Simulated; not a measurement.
Relaxing H₂Rh

Computed with an electronic-structure code, DFT PBE, scalar-relativistic, plane waves, PAW. Cutoff 420 eV, Γ-centred k mesh, Gaussian smearing, no spin polarisation in the final step.

H₂Rh was placed on the 2H molybdenite structure type (P6_3/mmc, No. 194), with Rh in place of Mo, H in place of S, at a guessed volume.

```
CELL_PARAMETERS angstrom
2.40599 0.00000 0.00000
-1.20299 2.08364 0.00000
0.00000 0.00000 9.35830
ATOMIC_POSITIONS crystal
H 0.33333 0.66667 0.62750
H 0.66667 0.33333 0.12750
H 0.33333 0.66667 0.87250
H 0.66667 0.33333 0.37250
Rh 0.33333 0.66667 0.25000
Rh 0.66667 0.33333 0.75000
```

Steps on the 12×12×2 mesh (6 atoms). 9 of 11 steps are shown, and the free energy counts from the last. Trial steps that were taken back and renewals of the plane-wave basis can be among the rows.

| step | ΔF (meV/atom) | V (Å³/atom) | P (GPa) | largest force component (eV/Å) |
| --- | --- | --- | --- | --- |
| 1 | 463.5 | 7.82 | 59.40 | 0.082 |
| 2 | 156.1 | 8.55 | 24.38 | 0.443 |
| 3 | 20.7 | 9.47 | 8.04 | 0.128 |
| 4 | 9.0 | 9.81 | 2.01 | 0.036 |
| 5 | 8.0 | 9.86 | -0.13 | 0.008 |
| 7 | 7.5 | 9.66 | 0.01 | 0.004 |
| 8 | 0.5 | 9.66 | 0.86 | 0.003 |
| 10 | 0.7 | 10.12 | 0.04 | 0.006 |
| 11 | 0.0 | 10.12 | 0.02 | 0.006 |

A final relaxation ran on a 18×18×4 mesh. The relaxed crystal, P6_3/mmc (No. 194):

```cif
data_structure
_symmetry_space_group_name_H-M 'P6_3/mmc'
_symmetry_Int_Tables_number 194
_cell_length_a 2.7095
_cell_length_b 2.7095
_cell_length_c 10.0197
_cell_angle_alpha 90.000
_cell_angle_beta 90.000
_cell_angle_gamma 120.000
_cell_volume 63.70
loop_
_atom_site_label
_atom_site_type_symbol
_atom_site_symmetry_multiplicity
_atom_site_Wyckoff_symbol
_atom_site_fract_x
_atom_site_fract_y
_atom_site_fract_z
_atom_site_occupancy
H1 H 4 f 0.33333 0.66667 0.65238 1
Rh1 Rh 2 c 0.33333 0.66667 0.25000 1
```

- Volume per atom: 10.6 Å³
- Density: 5.5 g/cm³
- Energy over the elements: 0.12 eV/atom
- Gap on the 18×18×4 mesh: 0 eV (a metal)

Formation energies are uncorrected and refer to the elements' standard structures at the same level (H₂ as a molecule).

The final run used a 18×18×4 mesh on its 6-atom cell and 0.10 eV smearing. For metals, differences of a few meV/atom aren't resolved. Weakly bound directions are ill-defined at this level, which has no dispersion term.

A later test with randomly moved atoms came back to it.

Cost: 5 runs of about 5.7 core-minutes in all, on Arm Neoverse V2 (shared hosts).